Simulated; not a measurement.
**SrGaSiN: relaxation**

The input file (plane waves):

```yaml
crystal:
  lattice:
    - [2.084703, 3.61081, 0.0]
    - [-2.084703, 3.61081, 0.0]
    - [0.0, 0.0, 4.98017]
  atoms:
    - { symbol: Sr, position: [0.0, 0.0, 0.0] }
    - { symbol: Ga, position: [0.6667, 0.6666, 0.5494] }
    - { symbol: "N", position: [0.6667, 0.6666, 0.9031] }
    - { symbol: Si, position: [0.3333, 0.3334, 0.4444] }
  symmetry: { tolerance: 0.0003 }
kpoints:
  mp_grid: { grid: [8, 8, 6], shift: [0, 0, 0] }
magnetization:
  spin_polarized: false
scf:
  occupations: { method: fermi_dirac }
  lower_state_search: "off"
hamiltonian:
  pseudopotentials: { kind: paw }
  xc: pbe
basis:
  ecutwfc: 420
  fft_grid_basis: typed
relax:
  max_steps: 80
output:
  forces: true
  stress: true
  eigenvalues: true
  bader: true
  populations: true
  elf: true
  write_potential: true
  volumetric_format: npy
  dos:
    e_range: [-12, 8]
    de: 0.05
    projected: { site_lists: { Ga: [Ga], "N": ["N"], Si: [Si], Sr: [Sr] } }
checkpoint:
  read: saved_state
```

Run with:

```bash
dft run input.yaml --threads 2 --pin off --max-ram 3584MiB --backend cpu --events-out ev --progress --plain --runs-dir out
```

Origin of the cell: a known structure type with other elements, at an estimated volume, so it need not be a known compound.

The smearing width isn't typed, so it takes its default of 0.1 eV.

The saved state is a converged single point of the same cell.

Steps:

```json
{"step": "1", "ΔF (meV/atom)": "0.0", "max force component (eV/Å)": "2.757", "SCF iterations": "7", "step was": "accepted"}
{"step": "2", "ΔF (meV/atom)": "-21.0", "max force component (eV/Å)": "1.241", "SCF iterations": "7", "step was": "accepted"}
{"step": "3", "ΔF (meV/atom)": "-39.4", "max force component (eV/Å)": "1.002", "SCF iterations": "6", "step was": "accepted"}
{"step": "4", "ΔF (meV/atom)": "-49.7", "max force component (eV/Å)": "0.066", "SCF iterations": "6", "step was": "accepted"}
{"step": "5", "ΔF (meV/atom)": "-49.7", "max force component (eV/Å)": "0.001", "SCF iterations": "6", "step was": "accepted"}
{"step": "6", "ΔF (meV/atom)": "-49.7", "max force component (eV/Å)": "0.001", "SCF iterations": "6", "step was": "accepted"}
```

Step 1, with forces in eV/Å:

```xyz
4
Lattice="2.085 3.611 0.000 -2.085 3.611 0.000 0.000 0.000 4.980" Properties=species:S:1:pos:R:3:forces:R:3 pbc="T T T" step=1
Sr    0.000    0.000    0.000    0.000    0.000    0.449
Ga    0.000    4.814    2.736    0.000    0.000   -2.757
N     0.000    4.814    4.498    0.000    0.000    2.722
Si    0.000    2.407    2.213    0.000    0.000   -0.414
```

Step 2, with forces in eV/Å:

```xyz
4
Lattice="2.085 3.611 0.000 -2.085 3.611 0.000 0.000 0.000 4.980" Properties=species:S:1:pos:R:3:forces:R:3 pbc="T T T" step=2
Sr    0.000    0.000    0.195    0.000    0.000   -0.756
Ga    0.000    4.814    2.680    0.000    0.000   -0.922
N     0.000    4.814    4.501    0.000    0.000    1.241
Si    0.000    2.407    2.071    0.000    0.000    0.438
```

Step 3, with forces in eV/Å:

```xyz
4
Lattice="2.085 3.611 0.000 -2.085 3.611 0.000 0.000 0.000 4.980" Properties=species:S:1:pos:R:3:forces:R:3 pbc="T T T" step=3
Sr    0.000    0.000    0.103    0.000    0.000   -0.183
Ga    0.000    4.814    2.695    0.000    0.000   -0.961
N     0.000    4.814    4.528    0.000    0.000    1.001
Si    0.000    2.407    2.121    0.000    0.000    0.141
```

Step 4, with forces in eV/Å:

```xyz
4
Lattice="2.085 3.611 0.000 -2.085 3.611 0.000 0.000 0.000 4.980" Properties=species:S:1:pos:R:3:forces:R:3 pbc="T T T" step=4
Sr    0.000    0.000    0.057    0.000    0.000    0.008
Ga    0.000    4.814    2.660    0.000    0.000   -0.066
N     0.000    4.814    4.564    0.000    0.000    0.054
Si    0.000    2.407    2.166    0.000    0.000    0.003
```

Step 6, with forces in eV/Å:

```xyz
4
Lattice="2.085 3.611 0.000 -2.085 3.611 0.000 0.000 0.000 4.980" Properties=species:S:1:pos:R:3:forces:R:3 pbc="T T T" step=6
Sr    0.000    0.000    0.058    0.000    0.000   -0.001
Ga    0.000    4.814    2.656    0.000    0.000    0.001
N     0.000    4.814    4.565    0.000    0.000    0.000
Si    0.000    2.407    2.168    0.000    0.000    0.000
```

```
Free energy lowered by  : 49.7 meV/atom
Final pressure          : 5.58 GPa
Relaxation steps listed : 6
```

Caveats: no spin, though holes on the anions or broken bonds may carry moments; the SCF threshold is looser than advised for a stress; the relaxation held the start's symmetry, so the end may be a saddle point.

Time: 49 s on 2 threads of Arm Neoverse V2, on a shared host, peak memory 0.44 GiB, from a saved density.
